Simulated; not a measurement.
Start of a relaxation of SiBi2Te5:

```
Si Bi Te
1.0
    -3.47691    3.47691    5.05346
     3.47691   -3.47691    5.05346
     3.47691    3.47691   -5.05346
Si Bi Te
1 2 5
Direct
  0.00769 0.00769 0.00000
  0.74937 0.24937 0.50000
  0.24937 0.74937 0.50000
  0.77278 0.21575 0.00000
  0.21575 0.21575 0.44297
  0.77278 0.77278 0.55703
  0.21575 0.77278 0.00000
  0.23950 0.23950 0.00000
```

These are results of DFT PBE, scalar-relativistic, plane waves, PAW, not measurements. Cutoff 420 eV, Gaussian smearing, Γ-centred meshes. Cell and atoms relax first on a coarse mesh, the cell is then made exact in the group found at 0.06 to 0.08 Å, and last on a converged mesh; the steps can't lower the symmetry of their start. No spin polarisation.

A guess keeps its type if space group and coordination stay and the shape of the cell changes little (axis ratios within about 15 %, angles within 6°); the volume may change.

Question: Will the relaxed cell still be of the starting type?

Answer: It doesn't keep its type. The symmetry stays I4mm (No. 107). The volume per atom grows by 11.5 %, from 30.5 to 34.1 Å³. The shortest distance goes from 2.18 Å (Si–Te) to 2.63 Å (Si–Te). The ratio c/a of the conventional cell changes by a factor of 0.73. Counting neighbours within 15 % of an atom's shortest distance, the start has Bi 10, Si 5, Te 1 and the end Bi 4, Si 5, Te 1. In detail, at the end Si is surrounded by 5 Te at 2.63–2.73 Å; Bi has 4 Te at 3.15 Å; Te on a site of symmetry m has 1 Si at 2.73 Å, 2 Bi at 3.15 Å and 1 Te at 3.17 Å; 1 more site not described.

```yaml
crystal:
  lattice:
    - [-4.01070, 4.01070, 4.23496]
    - [4.01070, -4.01070, 4.23496]
    - [4.01070, 4.01070, -4.23496]
  atoms:
    - { symbol: Si, position: [0.01843, 0.01843, 0.00000] }
    - { symbol: Bi, position: [0.78869, 0.28869, 0.50000] }
    - { symbol: Bi, position: [0.28869, 0.78869, 0.50000] }
    - { symbol: Te, position: [0.71422, 0.18512, 0.00000] }
    - { symbol: Te, position: [0.18512, 0.18512, 0.47090] }
    - { symbol: Te, position: [0.71422, 0.71422, 0.52910] }
    - { symbol: Te, position: [0.18512, 0.71422, 0.00000] }
    - { symbol: Te, position: [0.32851, 0.32851, 0.00000] }
```

The last run used a 6×6×6 mesh for its 8-atom cell and Gaussian smearing of 0.10 eV. Spin–orbit coupling, which can matter for Bi and Te, is left out. Symmetry constrained the relaxation, so the result can be a saddle point.

Of two of the runs behind this (PBE cell relaxation; inputs of 8 atoms), the shorter took 2.7 min of wall time and the longer 5.4 min, on one thread of AMD EPYC 7R43 (Zen 3). Launch command: `dft run input.yaml --threads 1 --pin off --max-ram 2560MiB --backend cpu --events-out ev --progress --plain --runs-dir out`. The hosts were shared with other jobs. The program was a development build.
